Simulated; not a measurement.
**Levels of theory for LaY5O9 (B-type sites, Cm)**

All numbers come from a plane-wave code. The calculation is non-magnetic, and the structure need not be a phase that has been made.

Structure: a 15-atom cell of LaY5O9 built on the B-type structure (relaxed group Cm), at its r2SCAN minimum. It is monoclinic, Cm (No. 8); a = 13.996 Å, b = 3.540 Å, c = 8.711 Å, β = 99.1° in the conventional setting, 14.20 Å³ an atom. Around Y lie 7 O at 2.24–2.77 Å; around Y lie 7 O at 2.23–2.50 Å; around Y lie 6 O at 2.20–2.45 Å; around Y lie 7 O at 2.21–2.83 Å; around Y lie 7 O at 2.23–2.72 Å; around La lie 6 O at 2.30–2.58 Å; around O lie 4 Y at 2.40–2.51 Å and 1 La at 2.45 Å; around O lie 3 Y at 2.21–2.23 Å and 1 La at 2.32 Å (further sites aren't listed).

```cif
data_structure
_symmetry_space_group_name_H-M 'Cm'
_symmetry_Int_Tables_number 8
_cell_length_a 13.9963
_cell_length_b 3.5396
_cell_length_c 8.7114
_cell_angle_alpha 90.000
_cell_angle_beta 99.148
_cell_angle_gamma 90.000
_cell_volume 426.08
loop_
_atom_site_label
_atom_site_type_symbol
_atom_site_symmetry_multiplicity
_atom_site_Wyckoff_symbol
_atom_site_fract_x
_atom_site_fract_y
_atom_site_fract_z
_atom_site_occupancy
Y1 Y 2 a 0.13725 0.50000 0.49233 1
Y2 Y 2 a 0.36691 0.00000 0.51600 1
Y3 Y 2 a 0.02965 0.00000 0.81606 1
Y4 Y 2 a 0.18878 0.50000 0.13635 1
Y5 Y 2 a 0.30415 0.00000 0.85742 1
La1 La 2 a 0.45887 0.50000 0.19290 1
O1 O 2 a 0.13320 0.00000 0.28672 1
O2 O 2 a 0.31636 0.50000 0.01508 1
O3 O 2 a 0.30603 0.50000 0.36444 1
O4 O 2 a 0.48085 0.00000 0.36440 1
O5 O 2 a 0.03387 0.50000 0.66595 1
O6 O 2 a 0.49289 0.00000 0.99241 1
O7 O 2 a 0.16990 0.00000 0.97088 1
O8 O 2 a 0.20997 0.00000 0.61883 1
O9 O 2 a 0.37132 0.50000 0.71022 1
```

On this one geometry the levels give:

| level | k mesh | gap (eV) | kind | edges | least direct gap (eV) |
| --- | --- | --- | --- | --- | --- |
| PBE+SOC | 8×8×4 | 3.84 | indirect | (1/4, -0.312, 0.458) → Y₂ | 4.00 |
| r2SCAN | 8×8×4 | 4.37 | indirect | (1/4, -0.312, 0.458) → Y₂ | 4.49 |
| HSE06 | 4×4×2 | 5.41 | indirect | (1/4, -0.312, 0.458) → Y₂ | 5.53 |
| PBE0 | 4×4×2 | 6.17 | indirect | (1/4, -0.312, 0.458) → Y₂ | 6.29 |

Wave cutoffs: 420 eV, 500 eV (r2SCAN).
Points off the special ones are mesh points or PBE's searched band edges, reused at the other levels. PBE's own run along the path (3.88 eV) came before the search for the edges and missed one, so it isn't listed.

HSE06 gives an indirect gap of 5.41 eV, from k = (1/4, -0.312, 0.458) to Y₂; the least direct gap is 5.53 eV at Y₂.

Among these functionals the gap stays indirect.

r2SCAN (ground state on 6×6×4): ε∞: 4.01, 4.17 and 4.20 along x, y and z. Born charges, averaged over directions: Y +3.68 to +3.79, La +4.01, O -2.62 to -2.46 e. The program notes that the ground state's band table doesn't vouch for all the bands that the response reads.

Only the levels marked +SOC include spin-orbit coupling.

Coordinates of k points refer to the reciprocal vectors of the primitive cell of the runs.

The meshes of the hybrids are coarse, so their gaps aren't converged to the digits shown.

Timing: 8 timed runs behind this (inputs of 15 atoms) took 17 s to 4 min of wall time each (median 70 s), on one NVIDIA H100 GPU, with 2 threads of AMD EPYC 7R13 (Zen 3). Of these: r2SCAN single point, 19 s; PBE band structure, 51 s; r2SCAN relaxation, 67 s; PBE relaxation, 72 s; HSE06 single point, 1.9 min; PBE0 single point, 2.1 min. The times give a sense of scale, and aren't a controlled comparison. The hosts were shared, so the times are rough. The program was a development build.
